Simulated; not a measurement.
# Run, KH₂O

input.yaml

```yaml
crystal:
  lattice:
    - [4.511211, 0.0, 0.0]
    - [0.0, 3.840333, 0.0]
    - [-0.618614, 0.0, 6.090174]
  atoms:
    - { symbol: H, position: [0.29, 0.04, 0.88] }
    - { symbol: H, position: [0.71, 0.54, 0.12] }
    - { symbol: H, position: [0.71, 0.96, 0.12] }
    - { symbol: H, position: [0.29, 0.46, 0.88] }
    - { symbol: K, position: [0.228, 0.25, 0.295] }
    - { symbol: K, position: [0.772, 0.75, 0.705] }
    - { symbol: O, position: [0.289, 0.25, 0.778] }
    - { symbol: O, position: [0.711, 0.75, 0.222] }
  symmetry: { tolerance: 0.0003 }
kpoints:
  mp_grid: { grid: [6, 7, 5], shift: [0, 0, 0] }
  band_path:
    path:
      - [0.0, 0.0, 0.0]
      - [0.0, 0.5, 0.0]
      - [0.0, 0.5, 0.5]
      - [0.0, 0.0, 0.5]
      - [0.0, 0.0, 0.0]
      - [-0.5, 0.0, 0.5]
      - [-0.5, 0.5, 0.5]
      - [0.0, 0.5, 0.0]
      - [-0.5, 0.5, 0.0]
      - [-0.5, 0.0, 0.0]
      - [0.0, 0.0, 0.0]
    npoints: 6
magnetization:
  spin_polarized: false
scf:
  occupations: { method: fermi_dirac }
  lower_state_search: "off"
  max_iter: 200
hamiltonian:
  pseudopotentials: { kind: paw }
  xc: r2scan
basis:
  ecutwfc: 500
  fft_grid_basis: typed
output:
  forces: true
  stress: true
  eigenvalues: true
  bader: true
  populations: true
  elf: true
  write_potential: true
  volumetric_format: npy
  dos:
    e_range: [-12, 8]
    de: 0.05
    projected: { site_lists: { H: [H], K: [K], O: [O] } }
checkpoint:
  read: saved_state
```

The saved state is an earlier solution for the same cell, perhaps on another mesh. 

Parts of the output:

```
Pseudopotentials: kind: paw
Pseudopotential: H, paw, valence charge 1, recommended cutoff 500 eV (meta_gga), H.paw
Pseudopotential: K, paw, valence charge 9, recommended cutoff 500 eV (meta_gga), K.paw
Pseudopotential: O, paw, valence charge 6, recommended cutoff 500 eV (meta_gga), O.paw
Functional definition: r2SCAN
  exchange = r2scan_x(k0 = k0, k1 = k1, a1 = a1)
  correlation = r2scan_c
Crystal: 8 atoms, lattice volume = 105.510 Å³
Basis set: ecut = 500 eV, 2663 PW (Γ), exchange–correlation on 144×120×180 points (64 copies of the dense FFT grid, shifted against one another)
Bands: 25, of which v1, the nominal top of the filled ones, is band 17 counted from 1 (16 counted from 0)
Symmetry: 4 space group operations
Space group: P21/m (ITA 11), of the structure as read, at distance tolerance 1.4e-3 Å
k-points: 64 of 210
Initial density: read from a saved state, or passed on in memory by an earlier SCF of this step, an earlier step, the calling program or the single point that the run made first
Functional: x = r2scan, c = r2scan; τ floored in thin density (d = 2e-4 eV/Å³)
Free energy (F): -4285.2807 eV
Harris-Foulkes:  -4285.2807 eV  (|F-HF|=1.40e-8)
Internal energy: -4285.2145 eV  (E = F + TS)
E sigma→0 (E₀):  -4285.2476 eV
Entropy (-TS):   -0.0662 eV (-8.275 meV/atom)
Fermi energy:    6.4885 eV
--- Per-component energies (eV) ---
  E_band       = -332.0720
  E_kinetic    = 918.3807
  E_local      = -2091.4100  (includes V_loc(G=0)·N_el)
  E_nonlocal   = 127.1311
  E_hartree    = 718.8044
  E_xc         = -450.2281
  E_vxc        = -636.3271  (∫ρ·V_xc dr)
  E_paw        = -1898.2206  (= ΣΔE_a)
  E_vpaw       = -127.4407  (= ΣTr[D̂ρ^β])
  E_aug_tail   = 0.0003  (compensation charges beyond the density's cutoff)
  E_vtau       = 39.9819  (kinetic-family band-sum trace: ∫τ·v_τ [+ j·A + Jᵃ·Aᵃ] dr)
  E_ewald      = -1609.2161
  E_core_change = -0.4563  (= ΣΔE_core)
  E_smearing   = -0.0662  (= −TS)
--- Stress (GPa, compression-positive) ---
        5.8265       0.0000       0.7341
        0.0000       5.2023       0.0000
        0.7341       0.0000       6.5335
  P = ⅓ Tr σ = 5.8541 GPa (58.541 kbar)
--- Löwdin populations: 8 sites ---
  site symbol       q [e]
     0      H      0.7859
     1      H      0.7859
     2      H      0.7859
     3      H      0.7859
     4      K      8.4316
     5      K      8.4316
     6      O      6.8211
     7      O      6.8211
  spilling = 0.0103 (of n_electrons = 34.0000)
```

Origin: a known structure type with other elements, at an estimated volume, so it need not be a known compound. Caveats: many states at the Fermi level without spin polarisation, so a magnetic state may lie lower.

The run behind this (8 atoms in its input) took 2.9 min of wall time on one thread (processor not recorded). The program was a development build.
